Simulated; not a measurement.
Method: DFT PBE, scalar-relativistic, plane waves, PAW. All cells share a 420 eV cutoff and Γ-centred k meshes spaced about 0.3 Å⁻¹ or finer (0.25 for metals, 2π included). No spin polarisation.

All energies are static (0 K, no zero-point motion).

Two forms of SnP4 were relaxed alike.

A.

```
Sn P
1.0
     1.68690    0.97393    9.56836
    -1.68690    0.97393    9.56836
     0.00000   -1.94787    9.56836
Sn P
1 4
Cartesian
  0.0000 0.0000 0.0000
  0.0000 0.0000 12.1763
  0.0000 0.0000 22.9649
  0.0000 0.0000 5.7402
  0.0000 0.0000 16.5287
```

B.

```
Sn P
1.0
     4.40746    0.00000    0.00000
    -1.25816    5.42003    0.00000
    -1.80741   -2.37513    8.93806
Sn P
2 8
Cartesian
  1.6708 1.5844 7.1669
  -0.3289 1.4605 1.7712
  0.4572 -1.2800 8.7912
  1.8325 -1.1439 7.0498
  0.8586 4.4366 3.6729
  0.4833 -1.3917 5.2652
  0.8847 4.3249 0.1469
  -0.4906 4.1888 1.8883
  -0.8446 1.7850 5.3355
  2.1865 1.2599 3.6026
```

Question: Which is lower in energy, and by how much?

Answer: B is lower, by 63 meV/atom. A has space group R-3m (No. 166), 18.9 Å³/atom and no gap on its mesh; B has space group P-1 (No. 2), 21.4 Å³/atom and no gap. Counting P atoms around Sn (those within 1.25 times the shortest such distance or 1.15 times the sum of covalent radii; the shortest distance is added where it is long for a bond), A has Sn 6 from 3.3 Å and B has Sn 6. A and B both hold P–P nets. Both come from trial cells of a structure search.

Weakly bound directions are ill-defined at this level, which has no dispersion term (R-3m), and this can change margins and order among such cells. With atoms moved at random, B came back. A had no clear such test and can be a saddle point.

Cost: of two of the runs behind this (PBE cell relaxation; inputs of 5 to 10 atoms), the shorter needed 5.4 min of wall time and the longer 19 min, on one thread of Intel Xeon at 2.5 GHz (Skylake/Cascade Lake). Launch command: `dft run input.yaml --threads 1 --pin off --max-ram 2560MiB --backend cpu --events-out ev --progress --plain --runs-dir out`. The hosts were shared, so the times are rough. The program was a development build.
